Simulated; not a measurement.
Computed with DFT PBE, scalar-relativistic, plane waves, PAW. All cells share a 420 eV cutoff and Γ-centred k meshes spaced at most about 0.3 Å⁻¹ (about 0.25 or finer for metals, 2π included). No spin polarisation.

Temperature and zero-point effects are left out.

Compare these two cells of Al3SiNO, each relaxed at this level.

A.

Space group P2/m (No. 10). a = 3.561 Å, b = 4.866 Å, c = 5.134 Å, α = 90.00°, β = 95.77°, γ = 90.00°
```tsv
atom	site	symmetry	x	y	z
Al	2m	m	0.8806	0.0000	0.7486
Al	1f	2/m	0.0000	0.5000	0.5000
Si	1b	2/m	0.0000	0.5000	0.0000
N	1e	2/m	0.5000	0.5000	0.0000
O	1g	2/m	0.5000	0.0000	0.5000
```

B.

Space group Pmmm (No. 47). a = 3.323 Å, b = 5.088 Å, c = 5.251 Å, α = 90.00°, β = 90.00°, γ = 90.00°
```json
{"atom": "Al", "site": "2s", "symmetry": "mm2", "x": "0.5000", "y": "0.0000", "z": "0.7660"}
{"atom": "Al", "site": "1h", "symmetry": "mmm", "x": "0.5000", "y": "0.5000", "z": "0.5000"}
{"atom": "Si", "site": "1f", "symmetry": "mmm", "x": "0.5000", "y": "0.5000", "z": "0.0000"}
{"atom": "N", "site": "1a", "symmetry": "mmm", "x": "0.0000", "y": "0.0000", "z": "0.0000"}
{"atom": "O", "site": "1g", "symmetry": "mmm", "x": "0.0000", "y": "0.5000", "z": "0.5000"}
```

Task: Which would you expect to be lower, and how large is the difference?

Result: B is lower, by 124 meV/atom. A has space group P2/m (No. 10), 14.8 Å³/atom and no gap on its mesh; B has space group Pmmm (No. 47), 14.8 Å³/atom and no gap. The shortest distance is 1.77 Å (Al–O) in A and 1.66 Å (Al–O) in B. In A, Al on a site of symmetry m has 1 O at 1.77 Å, 4 Al at 2.64–2.80 Å, 1 O at 2.66 Å and 2 Si at 2.77 Å; Si has 2 N at 1.78 Å and 2 Al at 2.57 Å; N has 2 Si at 1.78 Å; O is surrounded by 2 Al at 1.77 Å; 1 more site not described. In B, Al on a site of symmetry mm2 has 2 N at 2.07 Å, 1 Al at 2.46 Å, 3 Al at 2.79–2.90 Å and 2 Si at 2.83 Å; around Si lie 2 Al at 2.63 Å, 4 Al at 2.83 Å, 4 N at 3.04 Å, 4 O at 3.11 Å and 2 Si at 3.32 Å; N is surrounded by 4 Al at 2.07 Å and 4 Si at 3.04 Å; around O lie 2 Al at 1.66 Å and 4 Si at 3.11 Å; 1 more site not described. Both come from invented guesses. The lowest form computed isn't among them: it has space group P2/m (No. 10), 14.9 Å³/atom and lies 0.44 eV/atom below the best shown.

The zero gap of P2/m may come from the functional, which often closes small gaps. Cells relaxed within their symmetry can be saddle points. Some candidate types were left out of the draw beforehand, so a known form may be missing.
